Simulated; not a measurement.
# CN on Nb(110), hollow start, 2x2 cell: work function, bands and core levels, part 4 of 5

What would XPS and UPS show for CN on Nb(110), hollow start, 2x2 cell?

DFT, PBE, plane-wave PAW, default files, scalar-relativistic.

So far, work function, upper face (eV): step 2 (the clean face) 4.48; step 3 (relaxation) 5.08; step 4 (bands by layer) 5.07.

### Step 5. Core holes

XPS shifts tell sites apart. Each chosen atom gets a core hole in a self-consistent pass of its own.

File input.yaml:

```yaml
crystal:
  lattice:
    - [6.62, 0.0, 0.0]
    - [3.31, 4.6810468915, 0.0]
    - [0.0, 0.0, 24.3515703372]
  atoms:
    - { symbol: N_h, position: [0.0368409054, 0.1795755518, 0.6672593766] }
    - { symbol: C_h, position: [0.2524183249, 0.068991079, 0.6496045776] }
    - { symbol: Nb, position: [-0.021223715, 0.001883992, 0.5968344548] }
    - { symbol: Nb_h, position: [0.5219628416, -0.0094102008, 0.5931486424] }
    - { symbol: Nb, position: [0.0065101826, 0.4859098212, 0.5981342702] }
    - { symbol: Nb_h, position: [0.4866433458, 0.5162145, 0.5922200392] }
    - { symbol: Nb, position: [0.7479397485, 0.4987172071, 0.5008107254] }
    - { symbol: Nb, position: [0.2502121969, 0.5001079602, 0.5008196406] }
    - { symbol: Nb, position: [0.7525185625, -9.34218e-05, 0.4970053481] }
    - { symbol: Nb, position: [0.2484014237, 0.0012453011, 0.5005788132] }
    - { symbol: Nb_h, position: [0.0, 0.0, 0.404102212] }
    - { symbol: Nb, position: [0.5, 0.0, 0.404102212] }
    - { symbol: Nb, position: [0.0, 0.5, 0.404102212] }
    - { symbol: Nb, position: [0.5, 0.5, 0.404102212] }
    - { symbol: Nb, position: [0.75, 0.5, 0.307988351] }
    - { symbol: Nb, position: [0.25, 0.5, 0.307988351] }
    - { symbol: Nb, position: [0.75, 0.0, 0.307988351] }
    - { symbol: Nb, position: [0.25, 0.0, 0.307988351] }
kpoints:
  mp_grid: { grid: [8, 8, 1] }
scf:
  occupations: { method: fermi_dirac, width: 0.05 }
  n_extra_bands: 14
hamiltonian:
  xc: pbe
  pseudopotentials: { kind: paw }
output:
  forces: true
  write_potential: true
  volumetric_format: []
  core_levels:
    shells: { N_h: "1s", C_h: "1s", Nb_h: "3d" }
    counted_from: fermi_level
    add_spin: false
efield:
  axis: 3
  dipole_correction: true
```

Command:

```bash
dft run input.yaml --threads 8 --pin off --max-ram 20480MiB --backend cpu --events-out ev --progress --plain --runs-dir out
```

Numbers of over 12 decimals in the logs are rounded to 6 here.

Output:

```text
[...]
Crystal: 18 atoms, lattice volume = 754.619 Å³
Basis set: ecut = 420 eV, 14785 PW (Γ), exchange–correlation on 90×80×360 points (8 copies of the dense FFT grid, shifted against one another)
Bands: 123, of which v1, the nominal top of the filled ones, is band 109 counted from 1 (108 counted from 0)
Symmetry: 1 space group operations
[...]
k-points: 34 of 64 (time reversal used)
[...]
SCF iter   1: F=—  HF=-73464.898433 eV  |F-HF|=—  |Δ(HF+E_count)|=         —  Δρ=1.13e-2  dr2=1.82e1  ethr=1.77e-3  p=-0.140 e·Å  D=-3.37e-2 V/Å  ΔV_dip=0.82 eV  dr2_dipole=1.32e0  V_vac-E_F(+/−)=5.64/4.82 eV  ⟨swp⟩=9.1  Hψ=20618  notcnv=0  defer=1
[...]
SCF iter   9: F=-73464.351368 eV  HF=-73464.351368 eV  |F-HF|=1.29e-8  |Δ(HF+E_count)|=   1.31e-7  Δρ=9.21e-7  dr2=1.33e-8  ethr=4.61e-11  p=-0.091 e·Å  D=-2.18e-2 V/Å  ΔV_dip=0.53 eV  dr2_dipole=5.51e-10  V_vac-E_F(+/−)=5.07/4.54 eV  ⟨swp⟩=10.2  Hψ=30996  notcnv=0
SCF 1 converged in 9 iterations: F = -73464.351368 eV  dr2 = 1.33e-8
[...]
── core hole 1/5: 1s of N_h 0 ──
── 1s of N_h 0: 396.483 eV over the cell without the hole, in 11 iterations ──
── core hole 2/5: 1s of C_h 1 ──
── 1s of C_h 1: 283.043 eV over the cell without the hole, in 11 iterations ──
── core hole 3/5: 3d of Nb_h 3 ──
── 3d of Nb_h 3: 201.547 eV over the cell without the hole, in 11 iterations ──
── core hole 4/5: 3d of Nb_h 5 ──
── 3d of Nb_h 5: 201.655 eV over the cell without the hole, in 11 iterations ──
── core hole 5/5: 3d of Nb_h 10 ──
── 3d of Nb_h 10: 201.406 eV over the cell without the hole, in 11 iterations ──
SCF converged after 9 iterations
Free energy (F): -73464.351368 eV
[...]
Internal energy: -73464.176156 eV  (E = F + TS)
E sigma→0 (E₀):  -73464.263762 eV
Entropy (-TS):   -0.175212 eV (-9.734 meV/atom)
Fermi energy:    4.246514 eV
Dipole field:    D = -0.021744 V/Å  (p = -0.090678 e·Å, saw-weighted, corrected)
Work function:   Φ+ = 5.0667 eV   Φ− = 4.5372 eV
[...]
--- Forces (eV/Å), atoms counted from 1 ---
  atom   1  N_h     -0.00432436    -0.00461084    -0.00381268
  atom   2  C_h     -0.02129732    -0.00475376    -0.00276567
  atom   3  Nb      -0.03101549     0.02037455     0.03928339
  atom   4  Nb_h     0.03995165     0.01485083     0.01550738
  atom   5  Nb      -0.00013480    -0.00066701    -0.00371601
  atom   6  Nb_h    -0.00324717    -0.02516318    -0.01614016
  atom   7  Nb      -0.01169920    -0.01370003     0.00168944
  atom   8  Nb       0.01893725    -0.00919463     0.01599357
  atom   9  Nb       0.00634359    -0.01270865    -0.01686702
  atom  10  Nb      -0.01317577     0.02637992    -0.02739222
  atom  11  Nb_h     0.03984277     0.01342120    -0.41991662
  atom  12  Nb      -0.00228033    -0.06055668    -0.42443050
  atom  13  Nb      -0.00652865    -0.02387555    -0.27662502
  atom  14  Nb       0.01018652     0.07769949    -0.34599087
  atom  15  Nb      -0.02154940    -0.00901401     0.33510212
  atom  16  Nb       0.02670722    -0.01302036     0.34277886
  atom  17  Nb      -0.01165614    -0.01210241     0.38954565
  atom  18  Nb      -0.01504847     0.03661455     0.39782719
  max |Σ_I F_I| component: 7.08e-5 eV/Å
--- Band table (eV; the first three rows and the last of 34) ---
  k-point 0: bands = [... 105 lower, 4.4206, 4.4964, 4.6227, 4.6749, 4.9128, 5.1149, 5.1949, 5.7117, ... 10 higher]
  k-point 1: bands = [... 105 lower, 4.4555, 4.4660, 4.5791, 4.5891, 4.8125, 4.8930, 5.0527, 5.3807, ... 10 higher]
  k-point 2: bands = [... 105 lower, 4.2443, 4.3076, 4.4313, 4.4658, 4.5861, 4.6129, 4.7655, 4.8749, ... 10 higher]
  k-point 33: bands = [... 105 lower, 3.7958, 3.8971, 3.9295, 3.9671, 4.0274, 4.2886, 4.4338, 4.4759, ... 10 higher]
--- Core levels from the Fermi level (as output.core_levels.counted_from types it; a hole's nearest image at 5.7 Å) ---
  the holes have no spin, as output.core_levels.add_spin types it
  atom         alike  shell      binding/eV   shift/eV difference/eV images/eV   SCF
  N_h 0            1     1s         396.483     +0.000       396.483         –    11
  C_h 1            1     1s         283.043     +0.000       283.043         –    11
  Nb_h 3           1     3d         201.547     +0.000       201.547         –    11
  Nb_h 5           1     3d         201.655     +0.108       201.655         –    11
  Nb_h 10          1     3d         201.406     -0.141       201.406         –    11
  the dataset of N_h with a 1s hole: scattering error 0.002 eV (0.002 eV in the local channel); free atom: scalar-relativistic, large and small components
  the dataset of C_h with a 1s hole: scattering error 0.003 eV (0.001 eV in the local channel); free atom: scalar-relativistic, large and small components
  the dataset of Nb_h with a 3d hole: scattering error 0.003 eV; free atom: scalar-relativistic, large and small components
  the two lines of Nb_h's 3d: 3d3/2 +1.656 eV and 3d5/2 -1.104 eV off its levels, 2 : 3 in strength
```

It took 9.5 min on 8 threads of Arm Neoverse V1, shared host; peak memory 5.1 GiB.

Each level is the free energy with the hole less that without it. The electron goes to the Fermi level, so the difference is a binding energy from E_F. The hole's nearest image is 5.7 Å away, and the holes carry no spin, so absolute levels are rough.

```tsv
atom	region	shell	level (eV)	shift (eV)	j lines (eV)	doubts
N1	adsorbate	1s	396.48	-	-	-
C2	adsorbate	1s	283.04	-	-	-
Nb4	layer 1	3d	201.55	+0.14	203.20 / 200.44	-
Nb6	layer 1	3d	201.66	+0.25	203.31 / 200.55	-
Nb11	layer 3	3d	201.41	+0.00	203.06 / 200.30	-
```

Levels of p, d and f shells are means over their two j lines, weighted by degeneracy; the splitting comes from the atom's own solve. Shifts count from the last listed atom of each element.

The Nb 3d lines of the listed atoms alone (other atoms of the cell aren't counted), as Gaussians 0.8 eV wide, no depth weighting. Intensity against Nb 3d level; read off at these points:

Nb 3d level (eV), intensity (%) and a bar:
```
   199.00          0 
   199.20          0 
   199.40          1 
   199.60          6 ##
   199.80         21 ######
   200.00         48 ##############
   200.20         81 ########################
   200.40        100 ##############################
   200.44        100 ##############################
   200.60         89 ###########################
   200.80         59 ##################
   201.00         28 ########
   201.20         10 ###
   201.40          2 #
   201.60          0 
   201.80          0 
   202.00          0 
   202.20          1 
   202.40          6 ##
   202.60         17 #####
   202.80         36 ###########
   203.00         58 #################
   203.20         67 ####################
   203.40         56 #################
   203.60         35 ##########
   203.80         15 #####
   204.00          5 #
   204.20          1 
   204.40          0 
   204.60          0 
   204.80          0
```

[end of part 4 of 5]

[Logs are printed without paths, hosts, clocks, repeated set-up lines and the standing remarks that a program may print on its own settings, such as how far it seeks lower states.]

[Hosts, paths, dates, database ids (printed as entryN), source tags and the programs' standing remarks are cut or masked in the printed files.]

[Maps of the electrostatic potential energy from the program leave out the sawtooth potential of an applied field or a dipole correction, so their vacuum need not be flat; work functions include it.]
